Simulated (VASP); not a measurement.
# NbAs: molecular dynamics at constant pressure, by LANGEVIN_GAMMA_L and PMASS

NbAs, I4_1md (no. 109), 160 atoms in the cell. PBE, molecular dynamics; PAW potentials Nb_pv, As (PBE set).

| LANGEVIN_GAMMA_L | PMASS | Mean volume (Å³/atom) | Mean temperature of atoms and cell together (K) | Standard error of the mean temperature (K) | Relative fluctuation of the kinetic energy | Canonical value of that fluctuation | Time (s) |
|---|---|---|---|---|---|---|---|
| 5 | 5 | 18.053 | 695 | 2.7 | 0.063 | 0.065 | 147 |
| 5 | 100 | 18.052 | 694 | 2.6 | 0.063 | 0.065 | 144 |
| 5 | 1000 | 18.053 | 695 | 3.3 | 0.062 | 0.065 | 133 |
| 5 | 10000 | 18.053 | 695 | 3.2 | 0.062 | 0.065 | 152 |
| 1 | 500 | 18.052 | 696 | 3.3 | 0.063 | 0.065 | 148 |
| 50 | 500 | 18.053 | 694 | 3.0 | 0.062 | 0.065 | 129 |

Limits: the forces come from a machine-learned force field (ML_FF) trained on 32 atoms, 2x2x1 mesh in a run that isn't shown, not from a calculation at each step.

## Input of the first row

INCAR:
```
SYSTEM = NbAs
IBRION = 0
ISIF = 3
ISYM = 0
LANGEVIN_GAMMA = 5 5
LANGEVIN_GAMMA_L = 5
MDALGO = 3
ML_LMLFF = .TRUE.
ML_MODE = run
ML_OUTBLOCK = 10
NSW = 20000
PMASS = 5
POTIM = 3.0
RANDOM_SEED = 117629 0 0
TEBEG = 700
TEEND = 700
```

KPOINTS:
```
k-points
0
Gamma
  1 1 1
```

POSCAR:
```
NbAs
1.0
   13.8068000000      0.0000000000      0.0000000000
    0.0000000000     17.2585000000      0.0000000000
    0.0000000000      0.0000000000     11.6800000000
Nb As
80 80
Direct
    0.0000000000      0.1000000000      0.7500000000
    0.0000000000      0.3000000000      0.7500000000
    0.0000000000      0.5000000000      0.7500000000
    0.0000000000      0.7000000000      0.7500000000
    0.0000000000      0.9000000000      0.7500000000
    0.2500000000      0.1000000000      0.7500000000
    0.2500000000      0.3000000000      0.7500000000
    0.2500000000      0.5000000000      0.7500000000
    0.2500000000      0.7000000000      0.7500000000
    0.2500000000      0.9000000000      0.7500000000
    0.5000000000      0.1000000000      0.7500000000
    0.5000000000      0.3000000000      0.7500000000
    0.5000000000      0.5000000000      0.7500000000
    0.5000000000      0.7000000000      0.7500000000
    0.5000000000      0.9000000000      0.7500000000
    0.7500000000      0.1000000000      0.7500000000
    0.7500000000      0.3000000000      0.7500000000
    0.7500000000      0.5000000000      0.7500000000
    0.7500000000      0.7000000000      0.7500000000
    0.7500000000      0.9000000000      0.7500000000
    0.1250000000      0.1000000000      0.0000000000
    0.1250000000      0.3000000000      0.0000000000
    0.1250000000      0.5000000000      0.0000000000
    0.1250000000      0.7000000000      0.0000000000
    0.1250000000      0.9000000000      0.0000000000
    0.3750000000      0.1000000000      0.0000000000
    0.3750000000      0.3000000000      0.0000000000
    0.3750000000      0.5000000000      0.0000000000
    0.3750000000      0.7000000000      0.0000000000
    0.3750000000      0.9000000000      0.0000000000
    0.6250000000      0.1000000000      0.0000000000
    0.6250000000      0.3000000000      0.0000000000
    0.6250000000      0.5000000000      0.0000000000
    0.6250000000      0.7000000000      0.0000000000
    0.6250000000      0.9000000000      0.0000000000
    0.8750000000      0.1000000000      0.0000000000
    0.8750000000      0.3000000000      0.0000000000
    0.8750000000      0.5000000000      0.0000000000
    0.8750000000      0.7000000000      0.0000000000
    0.8750000000      0.9000000000      0.0000000000
    0.1250000000      0.0000000000      0.2500000000
    0.1250000000      0.2000000000      0.2500000000
    0.1250000000      0.4000000000      0.2500000000
    0.1250000000      0.6000000000      0.2500000000
    0.1250000000      0.8000000000      0.2500000000
    0.3750000000      0.0000000000      0.2500000000
    0.3750000000      0.2000000000      0.2500000000
    0.3750000000      0.4000000000      0.2500000000
    0.3750000000      0.6000000000      0.2500000000
    0.3750000000      0.8000000000      0.2500000000
    0.6250000000      0.0000000000      0.2500000000
    0.6250000000      0.2000000000      0.2500000000
    0.6250000000      0.4000000000      0.2500000000
    0.6250000000      0.6000000000      0.2500000000
    0.6250000000      0.8000000000      0.2500000000
    0.8750000000      0.0000000000      0.2500000000
    0.8750000000      0.2000000000      0.2500000000
    0.8750000000      0.4000000000      0.2500000000
    0.8750000000      0.6000000000      0.2500000000
    0.8750000000      0.8000000000      0.2500000000
    0.0000000000      0.0000000000      0.5000000000
    0.0000000000      0.2000000000      0.5000000000
    0.0000000000      0.4000000000      0.5000000000
    0.0000000000      0.6000000000      0.5000000000
    0.0000000000      0.8000000000      0.5000000000
    0.2500000000      0.0000000000      0.5000000000
    0.2500000000      0.2000000000      0.5000000000
    0.2500000000      0.4000000000      0.5000000000
    0.2500000000      0.6000000000      0.5000000000
[... 39 lines left out ...]
    0.2500000000      0.6000000000      0.9160000000
    0.2500000000      0.8000000000      0.9160000000
    0.5000000000      0.0000000000      0.9160000000
    0.5000000000      0.2000000000      0.9160000000
    0.5000000000      0.4000000000      0.9160000000
    0.5000000000      0.6000000000      0.9160000000
    0.5000000000      0.8000000000      0.9160000000
    0.7500000000      0.0000000000      0.9160000000
    0.7500000000      0.2000000000      0.9160000000
    0.7500000000      0.4000000000      0.9160000000
    0.7500000000      0.6000000000      0.9160000000
    0.7500000000      0.8000000000      0.9160000000
    0.1250000000      0.0000000000      0.6660000000
    0.1250000000      0.2000000000      0.6660000000
    0.1250000000      0.4000000000      0.6660000000
    0.1250000000      0.6000000000      0.6660000000
    0.1250000000      0.8000000000      0.6660000000
    0.3750000000      0.0000000000      0.6660000000
    0.3750000000      0.2000000000      0.6660000000
    0.3750000000      0.4000000000      0.6660000000
    0.3750000000      0.6000000000      0.6660000000
    0.3750000000      0.8000000000      0.6660000000
    0.6250000000      0.0000000000      0.6660000000
    0.6250000000      0.2000000000      0.6660000000
    0.6250000000      0.4000000000      0.6660000000
    0.6250000000      0.6000000000      0.6660000000
    0.6250000000      0.8000000000      0.6660000000
    0.8750000000      0.0000000000      0.6660000000
    0.8750000000      0.2000000000      0.6660000000
    0.8750000000      0.4000000000      0.6660000000
    0.8750000000      0.6000000000      0.6660000000
    0.8750000000      0.8000000000      0.6660000000
    0.1250000000      0.1000000000      0.4160000000
    0.1250000000      0.3000000000      0.4160000000
    0.1250000000      0.5000000000      0.4160000000
    0.1250000000      0.7000000000      0.4160000000
    0.1250000000      0.9000000000      0.4160000000
    0.3750000000      0.1000000000      0.4160000000
    0.3750000000      0.3000000000      0.4160000000
    0.3750000000      0.5000000000      0.4160000000
    0.3750000000      0.7000000000      0.4160000000
    0.3750000000      0.9000000000      0.4160000000
    0.6250000000      0.1000000000      0.4160000000
    0.6250000000      0.3000000000      0.4160000000
    0.6250000000      0.5000000000      0.4160000000
    0.6250000000      0.7000000000      0.4160000000
    0.6250000000      0.9000000000      0.4160000000
    0.8750000000      0.1000000000      0.4160000000
    0.8750000000      0.3000000000      0.4160000000
    0.8750000000      0.5000000000      0.4160000000
    0.8750000000      0.7000000000      0.4160000000
    0.8750000000      0.9000000000      0.4160000000
```

Commands:
```
cat potpaw_PBE.64/Nb_pv/POTCAR potpaw_PBE.64/As/POTCAR > POTCAR
cp ../ML_FF ML_FF
mpirun -np 8 vasp_std > vasp.out
```

Changes of the last row against the first:
```
- LANGEVIN_GAMMA_L = 5
- PMASS = 5
+ LANGEVIN_GAMMA_L = 50
+ PMASS = 500
```

VASP 6.6.1 took 147 s on 8 cores (Intel Xeon 6975P-C (Granite Rapids)), a shared host.
